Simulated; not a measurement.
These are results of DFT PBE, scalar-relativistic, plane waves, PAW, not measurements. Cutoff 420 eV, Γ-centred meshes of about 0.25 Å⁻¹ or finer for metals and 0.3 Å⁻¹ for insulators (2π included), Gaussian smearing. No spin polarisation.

Temperature and zero-point effects are left out.

Two forms of Sn₃As₂ were relaxed alike.

A. Space group P6_3/mmc (No. 194), hexagonal, a = 4.139 Å, c = 19.740 Å. Sn on a site of symmetry 3m has 3 As at 2.81 Å and 1 Sn at 3.28 Å; around Sn on a site of symmetry -3m lie 6 As at 3.00 Å; As is surrounded by 3 Sn at 2.81 Å and 3 Sn at 3.00 Å.

B. Space group P-4m2 (No. 115), tetragonal, a = 4.263 Å, c = 7.529 Å. Around Sn on a site of symmetry 2mm lie 1 As at 2.84 Å, 4 As at 3.04 Å and 2 Sn at 3.31 Å; Sn on a site of symmetry -4m2 has 4 As at 3.03 Å and 4 Sn at 3.31 Å; As has 1 Sn at 2.84 Å and 6 Sn at 3.03–3.04 Å.

Question: Which is lower in energy, and by how much?

Answer: A is lower, by 52 meV/atom. A has space group P6_3/mmc (No. 194), 29.3 Å³/atom and no gap on its mesh; B has space group P-4m2 (No. 115), 27.4 Å³/atom and no gap. Counting As atoms around Sn (those within 1.25 times the shortest such distance or 1.15 times the sum of covalent radii; a slash parts the counts of unlike sites), A has Sn 3/6 and B has Sn 4/5. The lower one is the more open, so pressure narrows the difference. Both come from trial cells of a structure search, whose lowest cell (anti-tetradymite type, R-3m, 26.5 Å³/atom) lies 67 meV/atom below the lower of the two.

With atoms moved at random, A (by 52 meV/atom) fell into a lower structure. B had no clear such test and can be a saddle point. Some candidate types were left out of the draw beforehand, so a known form may be missing.

Run times: 3 of the runs behind this (PBE cell relaxation; inputs of 5 to 10 atoms) took 92 s to 2.7 min of wall time each, on one thread of Intel Xeon 6975P-C (Granite Rapids). Launch command: `dft run input.yaml --threads 1 --pin off --max-ram 2560MiB --backend cpu --events-out ev --progress --plain --runs-dir out`. The hosts were shared, and the program was a development build.
